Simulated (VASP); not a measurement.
# CdS: optical spectrum of independent particles, by functional

CdS, F-43m (no. 216), 2 atoms in the cell.

| Functional | ε at zero frequency, electronic | Refractive index at 633 nm | Refractive index at 1064 nm | Direct gap on the mesh (eV) |
|---|---|---|---|---|
| HSE06 | 4.86 | – | 2.25 | 2.18 |
| DDH | 4.33 | 2.17 | 2.11 | 2.66 |
| PBE0 | 4.22 | 2.13 | 2.08 | 2.80 |

Limits: The 8×8×8 mesh is coarse for a spectrum: peaks stand apart that a denser mesh merges; spin-orbit coupling is left out, which can matter with atoms this heavy; the pull between electron and hole is left out.

## Input of the first row

INCAR.step1:
```
SYSTEM = CdS
PREC     = Accurate       ! precision mode
ENCUT    = 320            ! plane-wave cutoff, eV
ISMEAR   = 0              ! smearing method
SIGMA    = 0.02           ! smearing width, eV
EDIFF    = 1E-5           ! SCF threshold, eV
LASPH    = .TRUE.         ! aspherical terms in the spheres
KPAR     = 4            
LWAVE    = .TRUE.         ! write WAVECAR
LCHARG   = .FALSE.        ! write CHGCAR
NBANDS   = 25             ! bands
```

INCAR.step2, as INCAR.step1 but for:
```
- EDIFF = 1E-5
+ EDIFF = 1E-7
+ LOPTICS = .TRUE.
+ ALGO = Normal
+ NEDOS = 2000
+ CSHIFT = 0.1
+ GGA = PE
+ LHFCALC = .TRUE.
+ HFSCREEN = 0.2
+ ISTART = 1
+ PRECFOCK = Fast
```

KPOINTS:
```
k-points
0
Gamma
  8 8 8
```

POSCAR:
```
CdS
1.0
    0.0000000000      2.9165000000      2.9165000000
    2.9165000000      0.0000000000      2.9165000000
    2.9165000000      2.9165000000      0.0000000000
Cd S
1 1
Direct
    0.0000000000      0.0000000000      0.0000000000
    0.7500000000      0.7500000000      0.7500000000
```

Commands (each step's output is kept before the next begins):
```
cat potpaw_PBE.64/Cd/POTCAR potpaw_PBE.64/S/POTCAR > POTCAR
cp INCAR.step1 INCAR
mpirun -np 4 vasp_std > vasp.out
cp INCAR.step2 INCAR
mpirun -np 4 vasp_std > vasp.out
```

Changes of the last row against the first:
```
(step 2)
- HFSCREEN = 0.2
+ AEXX = 0.25
```

VASP 6.6.1 took 644 s on 4 cores (Intel Xeon 6975P-C (Granite Rapids)), a shared host.
